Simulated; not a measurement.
**Y2Al: vibrational free energy, entropy and heat capacity**

Computed with DFT PBE, scalar-relativistic, plane waves, PAW. Cutoff 420 eV, 8×8×8 k-points (Γ-centred), Fermi-Dirac smearing of 0.15 eV. No spin polarisation. Phonons by linear response, acoustic sum rule imposed.

Equilibrium structure at this level:
```cif
data_structure
_symmetry_space_group_name_H-M 'C2/m'
_symmetry_Int_Tables_number 12
_cell_length_a 10.1539
_cell_length_b 6.3619
_cell_length_c 6.9300
_cell_angle_alpha 90.000
_cell_angle_beta 131.298
_cell_angle_gamma 90.000
_cell_volume 336.32
loop_
_atom_site_label
_atom_site_type_symbol
_atom_site_symmetry_multiplicity
_atom_site_Wyckoff_symbol
_atom_site_fract_x
_atom_site_fract_y
_atom_site_fract_z
_atom_site_occupancy
Y1 Y 4 i 0.68738 0.00000 0.53193 1
Y2 Y 4 i 0.66370 0.50000 0.83312 1
Al1 Al 4 g 0.00000 0.71968 0.00000 1
```

It was reached by relaxing an invented guess, and it needn't be the stable form of this composition. In a metal, frequencies and elastic constants depend on the k mesh and the smearing, soft modes and shear constants most. Some empty bands missed the eigensolver's threshold. The q mesh is coarse, so values between its points are rough.

Force constants from linear response on a 2×2×1 q mesh, interpolated to a fine mesh.

Problem. Give the zero-point energy per atom.

Solution. 25.3 meV.

Problem. How large are the vibrational entropy and heat capacity at 300 K?

Solution. S = 4.72 k_B and C_V = 2.87 k_B per atom, 96 % of the Dulong–Petit value.

Problem. Tabulate them against temperature.

Solution.
| T (K) | F_vib (meV/atom) | S (k_B/atom) | C_V (k_B/atom) |
| --- | --- | --- | --- |
| 100 | 18.9 | 1.85 | 2.17 |
| 200 | -5.1 | 3.58 | 2.73 |
| 300 | -41.1 | 4.72 | 2.87 |
| 400 | -85.6 | 5.55 | 2.93 |
| 500 | -136.3 | 6.21 | 2.95 |
| 600 | -192.3 | 6.75 | 2.97 |
| 700 | -252.5 | 7.21 | 2.98 |
| 800 | -316.3 | 7.61 | 2.98 |
| 900 | -383.4 | 7.96 | 2.99 |
| 1000 | -453.4 | 8.27 | 2.99 |

Run time: the PBE phonon run behind this took 15 min of wall time on 4 threads of Arm Neoverse V2, with a peak memory of 3.4 GiB. Command: `dft run input.yaml --threads 4 --pin off --max-ram 8192MiB --backend cpu --events-out ev --progress --plain --runs-dir out`. The host was shared with other jobs. The program was a development build.
